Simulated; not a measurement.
All numbers below come from DFT PBE, scalar-relativistic, plane waves, PAW. Cutoff 420 eV, Γ-centred meshes of about 0.25 Å⁻¹ or finer for metals and 0.3 Å⁻¹ for insulators (2π included), Gaussian smearing. No spin polarisation.

All energies are static (0 K, no zero-point motion).

Two relaxed structures of Si2WC3:

1.

```xyz
6
Lattice="3.0139 0.0000 0.0000 -1.5069 2.6101 0.0000 0.0000 0.0000 8.0890" Properties=species:S:1:pos:R:3 pbc="T T T"
Si    0.0000    0.0000    7.2637
Si    0.0000    1.7401    4.7170
W     0.0000    0.0000    1.6425
C     0.0000    1.7401    0.0252
C     0.0000    0.0000    5.4246
C     0.0000    1.7401    2.8886
```

2.

```xyz
6
Lattice="-1.5270 4.8158 2.3209 1.5270 -4.8158 2.3209 1.5270 4.8158 -2.3209" Properties=species:S:1:pos:R:3 pbc="T T T"
Si    0.0000    3.2074    0.0180
Si    0.0000    6.4243    0.0180
W     0.0000    0.0000    4.5172
C     0.0000    1.7389    3.4379
C     1.5270    3.0769    1.1169
C     1.5270    0.0000    1.3363
```

Task: Which is lower in energy, and by how much?

Result: Cell 1 is lower, by 179 meV/atom. Cell 1 has space group P3m1 (No. 156), 10.6 Å³/atom and a gap of 0.76 eV on its mesh; cell 2 has Si and W ordered on zinc blende sites, space group Imm2 (No. 44), 11.4 Å³/atom and no gap. Counting C atoms around Si and W (those within 1.25 times the shortest such distance or 1.15 times the sum of covalent radii; a plus sign parts nearer from farther groups), cell 1 has Si 4, W 3+3 and cell 2 has Si 4, W 4. The denser one is the lower, and pressure would at first widen the difference. Even the lower one lies +0.14 eV/atom against the reference forms of the elements (uncorrected), so neither is stable at this level. Both come from trial cells of a structure search.

Spin–orbit coupling, which can matter for W, is left out. Kohn–Sham gaps at this level usually fall short of measured ones. With atoms moved at random, cell 1 came back. Cell 2 had no clear such test and can be a saddle point.

Wall time of the runs, where recorded: PBE cell relaxation (2 runs, 6 atoms), 22 s to 2.1 min each on one thread; PBE phonon run, 4.8 min on 3 threads. They ran on Intel Xeon 6975P-C (Granite Rapids). Launch command of the longest: `dft run input.yaml --threads 3 --pin off --max-ram 7680MiB --backend cpu --events-out ev --progress --plain --runs-dir out`. The times give a sense of scale, and aren't a controlled comparison. The hosts were shared, and the program was a development build.
